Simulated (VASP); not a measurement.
## VASP 6.6.1 run: BAs

INCAR

```
ISMEAR = -1
ALGO = Damped
ISIF = 2
LCHARG = .FALSE.
PREC = Accurate
LREAL = .FALSE.
NBANDS = 11
IBRION = -1
NELECT = 9
ENCUT = 520
NSW = 0
LASPH = .TRUE.
TIME = 0.2
EDIFF = 1E-7
LWAVE = .FALSE.
GGA = PS
NELM = 82
SIGMA = 0.02
```

KPOINTS

```
KPOINTS created by Atomic Simulation Environment
0
Gamma
10 10 10
0 0 0
```

POSCAR

```
B  As
 1.0000000000000000
     0.0422563277000000    2.4341239313999998    2.4341239313999998
     2.4341239313999998    0.0422563277000000    2.4341239313999998
     2.4341239313999998    2.4341239313999998    0.0422563277000000
 B   As
   1   1
Cartesian
  0.0026891203378768  0.0026891203378768  0.0026891203378768
  1.2249369272871229  1.2249369272871229  1.2249369272871229
```

The recommended PBE PAW datasets give the neutral cell 8 valence electrons.

Command

```
mpirun -np 1 vasp_std
```

OSZICAR

```
N       E                     dE             d eps       ncg     rms           ort
DAV:   1     0.430816736156E+02    0.43082E+02   -0.44269E+03  1276   0.786E+02
DAV:   2     0.658240083714E+00   -0.42423E+02   -0.40491E+02  1276   0.155E+02
DAV:   3    -0.427945559799E+01   -0.49377E+01   -0.47277E+01  1276   0.520E+01
DAV:   4    -0.495320486536E+01   -0.67375E+00   -0.65535E+00  1276   0.192E+01
DAV:   5    -0.505317190693E+01   -0.99967E-01   -0.96629E-01  1276   0.643E+00
SDA:   6    -0.336217971522E+01    0.16910E+01   -0.55607E+00  1276   0.278E+01   0.000E+00
DMP:   7    -0.383150115763E+01   -0.46932E+00   -0.46746E+00  1276   0.134E+01   0.192E+01
DMP:   8    -0.417900294729E+01   -0.34750E+00   -0.19062E+00  1276   0.355E+00   0.115E+01
DMP:   9    -0.429898430603E+01   -0.11998E+00   -0.40877E-01  1276   0.687E-01   0.261E+00
DMP:  10    -0.431638787026E+01   -0.17404E-01   -0.86080E-02  1276   0.594E-01  -0.316E-01
...
DMP:  23    -0.434681816015E+01   -0.62311E-05   -0.88308E-05  1276   0.321E-04   0.232E-04
DMP:  24    -0.434682522332E+01   -0.70632E-05   -0.57580E-05  1276   0.148E-04   0.269E-04
DMP:  25    -0.434682943868E+01   -0.42154E-05   -0.22798E-05  1276   0.435E-05   0.136E-04
DMP:  26    -0.434683086122E+01   -0.14225E-05   -0.51182E-06  1276   0.108E-05   0.284E-05
DMP:  27    -0.434683107679E+01   -0.21558E-06   -0.12043E-06  1276   0.870E-06  -0.516E-06
DMP:  28    -0.434683113982E+01   -0.63031E-07   -0.16856E-06  1276   0.912E-06  -0.134E-06
DMP:  29    -0.434683129360E+01   -0.15377E-06   -0.17703E-06  1276   0.615E-06   0.519E-06
DMP:  30    -0.434683144985E+01   -0.15626E-06   -0.10830E-06  1276   0.269E-06   0.524E-06
DMP:  31    -0.434683153859E+01   -0.88739E-07   -0.41257E-07  1276   0.791E-07   0.245E-06
   1 F= -.43468315E+01 E0= -.43458830E+01  d E =-.189702E-02
```

From OUTCAR

```
k-points           NKPTS =    116   k-points in BZ     NKDIM =    116   number of bands    NBANDS=     11

   NELECT =       9.0000    total number of electrons

   dimension x,y,z NGX =    28 NGY =   28 NGZ =   28
   dimension x,y,z NGXF=    56 NGYF=   56 NGZF=   56

  energy-cutoff  :      520.00
  volume of cell :       28.09
      direct lattice vectors                 reciprocal lattice vectors
     0.042256328  2.434123931  2.434123931    -0.210840536  0.207242806  0.207242806
     2.434123931  0.042256328  2.434123931     0.207242806 -0.210840536  0.207242806
     2.434123931  2.434123931  0.042256328     0.207242806  0.207242806 -0.210840536

 k-points in reciprocal lattice and weights: KPOINTS created by Atomic Simulation Env
   0.00000000  0.00000000  0.00000000       0.001
   0.10000000 -0.00000000  0.00000000       0.006
   0.20000000 -0.00000000  0.00000000       0.006
   0.30000000  0.00000000  0.00000000       0.006
   0.40000000  0.00000000  0.00000000       0.006
   0.50000000  0.00000000 -0.00000000       0.003
   0.10000000  0.10000000  0.00000000       0.006
   0.20000000  0.10000000  0.00000000       0.012
   ...

 E-fermi :   8.2896

 k-point     1 :       0.0000    0.0000    0.0000
  band No.  band energies     occupation
      1      -9.8171      2.00000
      2       5.3946      2.00000
      3       5.5384      2.00000
      4       5.5384      2.00000
      5       8.2078      1.96761
      6       8.7280      0.00000
      7       8.7280      0.00000
      8       9.8599      0.00000
      9      14.1610      0.00000
     10      18.1352      0.00000
     11      18.6162      0.00000

 k-point     2 :       0.1000   -0.0000    0.0000
  band No.  band energies     occupation
      1      -9.6529      2.00000
      2       4.1232      2.00000
      3       5.0943      2.00000
      4       5.2190      2.00000
      5       8.4692      0.00026
      6       8.8870      0.00000
      7       9.1350      0.00000
      8      10.8078      0.00000
      9      14.8572      0.00000
     10      16.8344      0.00000
     11      16.9967      0.00000

 k-point     3 :       0.2000   -0.0000    0.0000
  band No.  band energies     occupation
      1      -9.1683      2.00000
      2       1.7534      2.00000
      3       4.5199      2.00000
      4       4.6184      2.00000
      5       8.2999      0.75760
      6       9.4966      0.00000
      7       9.8406      0.00000
      8      12.3772      0.00000
      9      15.7945      0.00000
     10      16.1154      0.00000
     11      17.5143      0.00000

 k-point     4 :       0.3000    0.0000    0.0000
  band No.  band energies     occupation
      1      -8.3981      2.00000
      2      -0.5421      2.00000
      3       4.0292      2.00000
      4       4.0911      2.00000
      5       8.0026      2.00000
      6       9.8909      0.00000
      7      10.1880      0.00000
      8      13.5201      0.00000
      9      15.8684      0.00000
     10      16.5090      0.00000
     11      16.8627      0.00000

 k-point     5 :       0.4000    0.0000    0.0000
  band No.  band energies     occupation
      1      -7.4712      2.00000
      2      -2.4258      2.00000
      3       3.7207      2.00000
      4       3.7534      2.00000
      5       7.8059      2.00000
      6       9.8930      0.00000
      7      10.1660      0.00000
      8      13.7511      0.00000
      9      16.7961      0.00000
     10      18.0067      0.00000
     11      18.8041      0.00000

 ...

  Total       10.3734601     10.3734601     10.3734601      0.0139162      0.0139162      0.0139162
  in kB      591.6077628    591.6077628    591.6077628      0.7936538      0.7936538      0.7936538
  external PRESSURE =     591.6077628 kB  Pullay stress =       0.0000000 kB

 POSITION                                       TOTAL-FORCE (eV/Angst)
 -----------------------------------------------------------------------------------
      0.00269      0.00269      0.00269         0.112612      0.112612      0.112612
      1.22494      1.22494      1.22494        -0.112612     -0.112612     -0.112612
 -----------------------------------------------------------------------------------
    total drift:                                0.000088      0.000088      0.000088

  FREE ENERGIE OF THE ION-ELECTRON SYSTEM (eV)
  ---------------------------------------------------
  free  energy   TOTEN  =        -4.3468315386 eV

  energy  without entropy=       -4.3449345176  energy(sigma->0) =       -4.34588303
```

It converged. Results: pressure 59.2 GPa; largest force 0.20 eV/Å.

The cell is charged and sits in a uniform background.

On sound settings PBE gives a gap of 1.13 eV on its mesh and a pressure of -0.7 GPa for the intended cell.

The run took about 65 s on one core of a shared host (Intel Xeon Platinum 8488C) and held 0.21 GiB at most.
